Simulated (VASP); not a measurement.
Here is a VASP 6.6.1 calculation.

The input INCAR:

```
PREC = Accurate
ENCUT = 520
EDIFF = 1E-7
ISMEAR = 0
SIGMA = 0.05
LREAL = F
LASPH = T
NELM = 60
ALGO = Normal
ISIF = 2
LWAVE = F
LCHARG = F
METAGGA = R2SCAN
LMIXTAU = T
IBRION = 2
NSW = 60
EDIFFG = -0.01
```

Contents of KPOINTS:

```
Automatic mesh
0
Gamma
  8 8 8
```

Contents of POSCAR:

```
TlB
1.0
    0.0000000000      2.9122838200      2.9122838200
    2.9122838200      0.0000000000      2.9122838200
    2.9122838200      2.9122838200      0.0000000000
Tl B
1 1
Direct
    0.7500400000      0.7505270000      0.7561200000
    0.0004050000     -0.0010780000     -0.0014520000
```

Potentials or basis: VASP PAW PBE potentials, release 64 (Tl_d, B).

Command:

```console
$ cat potpaw_PBE.64/Tl_d/POTCAR potpaw_PBE.64/B/POTCAR > POTCAR
$ mpirun -np 1 vasp_std > vasp.out
```

Q: What does it give for the energy gained by relaxing?

A: 0.4 meV/atom.

Q: Predict the band gap on the k mesh.

A: None (metal or under the smearing width).

The path:
```csv
step,energy change (eV),largest force (eV/Å),pressure (GPa)
1,0.0000,0.0499,-7.77
2,-0.0002,0.0415,-7.77
3,-0.0007,0.0187,-7.78
4,-0.0007,0.0180,-7.78
5,-0.0008,0.0022,-7.78
```

Caveat: the PAW data sets were made with another functional, which shifts forces and pressure a little. The run has no spin-orbit coupling, so splittings on Tl are missing.

The r2SCAN relaxation behind this (2 atoms in its input) took 18 min (wall time) on one MPI rank of Intel Xeon Platinum 8375C (Ice Lake). The host was shared with other jobs, which can slow a run.
